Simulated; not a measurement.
The cell is an ordered 8-atom cell of AlGa3Sb4 on the zincblende lattice (R3m); cell and atoms were relaxed with r2SCAN. It is trigonal, R3m (No. 160); a = 4.347 Å, c = 42.525 Å in the conventional setting, 29.00 Å³ an atom. Al is surrounded by 4 Sb at 2.66–2.68 Å; Ga is surrounded by 4 Sb at 2.66 Å; Ga is surrounded by 4 Sb at 2.65–2.66 Å; Sb is surrounded by 1 Ga at 2.66 Å and 3 Al at 2.66 Å; Sb is surrounded by 4 Ga at 2.65–2.66 Å; Sb is surrounded by 3 Ga at 2.66 Å and 1 Al at 2.68 Å.

```cif
data_structure
_symmetry_space_group_name_H-M 'R3m:H'
_symmetry_Int_Tables_number 160
_cell_length_a 4.3474
_cell_length_b 4.3474
_cell_length_c 42.5254
_cell_angle_alpha 90.000
_cell_angle_beta 90.000
_cell_angle_gamma 120.000
_cell_volume 696.06
loop_
_atom_site_label
_atom_site_type_symbol
_atom_site_symmetry_multiplicity
_atom_site_Wyckoff_symbol
_atom_site_fract_x
_atom_site_fract_y
_atom_site_fract_z
_atom_site_occupancy
Al1 Al 3 a 0.00000 0.00000 0.00012 1
Ga1 Ga 3 a 0.66667 0.33333 0.08361 1
Ga2 Ga 3 a 0.33333 0.66667 0.16670 1
Ga3 Ga 3 a 0.00000 0.00000 0.24971 1
Sb1 Sb 3 a 0.66667 0.33333 0.02106 1
Sb2 Sb 3 a 0.33333 0.66667 0.10427 1
Sb3 Sb 3 a 0.00000 0.00000 0.18733 1
Sb4 Sb 3 a 0.66667 0.33333 0.27053 1
```

4 runs of a PAW code on this cell differ in the functional (and in the settings that go with it). Levels are in eV from each run's valence top; v1 is the last filled band, c1 the first empty one.

Run A, mean stress 0.0 GPa (compression positive):

| point | v2 | v1 | c1 | c2 |
| --- | --- | --- | --- | --- |
| Γ | -0.09 | 0.00 | 1.43 | 1.76 |
| T | -0.27 | -0.27 | 1.74 | 1.90 |
| H₂ | -2.18 | -2.16 | 2.93 | 3.05 |
| L | -1.62 | -1.56 | 2.31 | 2.39 |
| S₀ | -2.30 | -2.08 | 2.83 | 3.27 |
| F | -1.28 | -1.23 | 1.71 | 2.19 |

Run B, mean stress 0.0 GPa (compression positive):

| point | v2 | v1 | c1 | c2 |
| --- | --- | --- | --- | --- |
| Γ | 0.00 | 0.00 | 0.56 | 0.85 |
| T | -0.18 | -0.18 | 0.83 | 1.00 |
| H₂ | -2.00 | -1.98 | 2.03 | 2.16 |
| L | -1.45 | -1.40 | 1.44 | 1.50 |
| S₀ | -2.11 | -1.91 | 1.94 | 2.34 |
| F | -1.14 | -1.13 | 0.85 | 1.32 |

Run C, mean stress +0.2 GPa (compression positive):

| point | v2 | v1 | c1 | c2 |
| --- | --- | --- | --- | --- |
| Γ | -0.04 | 0.00 | 0.89 | 1.18 |
| T | -0.22 | -0.22 | 1.16 | 1.32 |
| H₂ | -2.09 | -2.07 | 2.34 | 2.46 |
| L | -1.53 | -1.48 | 1.72 | 1.80 |
| S₀ | -2.20 | -1.99 | 2.24 | 2.67 |
| F | -1.20 | -1.17 | 1.15 | 1.60 |

Run D, mean stress +1.7 GPa (compression positive):

| point | v2 | v1 | c1 | c2 |
| --- | --- | --- | --- | --- |
| Γ | 0.00 | 0.00 | 0.17 | 0.55 |
| T | -0.17 | -0.17 | 0.54 | 0.70 |
| H₂ | -1.91 | -1.89 | 1.77 | 1.89 |
| L | -1.38 | -1.34 | 1.20 | 1.28 |
| S₀ | -2.01 | -1.82 | 1.68 | 2.08 |
| F | -1.08 | -1.07 | 0.56 | 1.08 |

**Question.** Match the runs to PBE, r2SCAN, HSE06, PBE0.

**Answer.** A is PBE0, B is r2SCAN, C is HSE06, D is PBE. In order of the gap: PBE 0.17, r2SCAN 0.56, HSE06 0.89, PBE0 1.43 eV.

Spin-unpolarised throughout. Whether this structure exists isn't addressed.

No spin-orbit coupling is included; it can move band edges with weight on the heavy atoms by tenths of an eV.

The program warns that its thresholds are loose for a hybrid's stress.

Wall time of the runs with 8 atoms in the input: r2SCAN single point, 64 s on 2 threads; PBE band structure, 71 s on 2 threads; PBE relaxation, 73 s on 2 threads; PBE0 single point, 1.8 min on one NVIDIA H100 GPU, with 2 threads; HSE06 single point, 2 min on one NVIDIA H100 GPU, with 2 threads; r2SCAN relaxation, 2.5 min on 2 threads. They ran on 2 threads of AMD EPYC 7R13 (Zen 3), plus one NVIDIA H100 GPU for 2 of the runs. Launch command of the longest: `dft run input.yaml --threads 2 --pin off --max-ram 20275MiB --backend cpu --events-out ev --progress --plain --runs-dir out`. The times give a sense of scale, and aren't a controlled comparison. The hosts were shared, so the times are rough. The program was a development build.
